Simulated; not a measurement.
TlBr built on the CsCl prototype, relaxed with r2SCAN, was run under altered settings. All numbers are computed, without spin polarisation but where a row says otherwise.

```
CELL_PARAMETERS angstrom
3.99491 0.00000 0.00000
0.00000 3.99491 0.00000
0.00000 0.00000 3.99491
ATOMIC_POSITIONS crystal
Tl 0.00000 0.00000 0.00000
Br 0.50000 0.50000 0.50000
```

The base run's other keys:
```yaml
kpoints:
  mp_grid: { grid: [4, 4, 4] }
hamiltonian:
  xc: hse06
scf:
  occupations: { method: fixed }
  n_extra_bands: 4
```

It takes 11 iterations with 1237 plane waves at 420 eV and 10 k points, and leaves a mean stress of +0.75 GPa. The gap over this mesh is 2.581 eV. It ran on 4 threads of Arm Neoverse N1, with other jobs on the host.

Outcomes, with energy and stress as changes against the base:

| setting | outcome | ΔF (meV/atom) | Δ mean stress (GPa) | gap on the mesh (eV) | iterations | wall time |
| --- | --- | --- | --- | --- | --- | --- |
| PBE hybrid, exx coeff 0.15, omega 0.2078 1/Å | converged | – | +0.1 | 2.293 | 10 | 11 s |
| PBE hybrid, exx coeff 0.35, omega 0.3 1/Å | converged | – | -0.1 | 2.635 | 11 | 12 s |
| PBE hybrid, exx coeff 0.1, omega 0.3 1/Å | converged | – | +0.2 | 2.088 | 9 | 11 s |
| PBE hybrid, exx coeff 0.3, omega 0.5 1/Å | converged | – | 0.0 | 2.250 | 11 | 12 s |
| PBE hybrid, exx coeff -0.2, omega 0.3 1/Å | refused | – | – | – | – | 0.04 s |
| basis.xc_grid: 3 | converged | 0.0 | 0.0 | 2.581 | 11 | 12 s |

A dash marks a value that wasn't obtained or can't be compared. Stress is positive in compression. The base took 12 s.

- PBE hybrid, exx coeff 0.15, omega 0.2078 1/Å. That is 15 % exact exchange, screened with ω = 0.2078 1/Å, against HSE06's 25 % screened at 0.208 1/Å. The mean stress moves by +0.1 GPa and the gap on the mesh by -0.288 eV (to 2.293). Totals of different functionals aren't comparable.
- PBE hybrid, exx coeff 0.35, omega 0.3 1/Å. That is 35 % exact exchange, screened with ω = 0.3 1/Å, against HSE06's 25 % screened at 0.208 1/Å. The mean stress moves by -0.1 GPa and the gap on the mesh by +0.054 eV (to 2.635). Totals of different functionals aren't comparable.
- PBE hybrid, exx coeff 0.1, omega 0.3 1/Å. That is 10 % exact exchange, screened with ω = 0.3 1/Å, against HSE06's 25 % screened at 0.208 1/Å. The mean stress moves by +0.2 GPa and the gap on the mesh by -0.493 eV (to 2.088). Totals of different functionals aren't comparable.
- PBE hybrid, exx coeff 0.3, omega 0.5 1/Å. That is 30 % exact exchange, screened with ω = 0.5 1/Å, against HSE06's 25 % screened at 0.208 1/Å. The mean stress moves by 0.0 GPa and the gap on the mesh by -0.331 eV (to 2.250). Totals of different functionals aren't comparable.
- PBE hybrid, exx coeff -0.2, omega 0.3 1/Å. The program doesn't start. Error: invalid value for `hamiltonian.xc.exx.coeff`: must be finite and in (0, 1]; got -0.2

Within 1 meV an atom, 0.1 GPa and 0.005 eV of the base stay: basis.xc_grid: 3.

Spin-orbit coupling is left out; in compounds of Pb, Bi, Tl or Hg it can lower a gap by up to about 1 eV, split its edges or invert the bands.

The stress of a hybrid is loosely converged in these runs.

The meshes of the hybrids are coarse, so their gaps aren't converged to the digits shown.
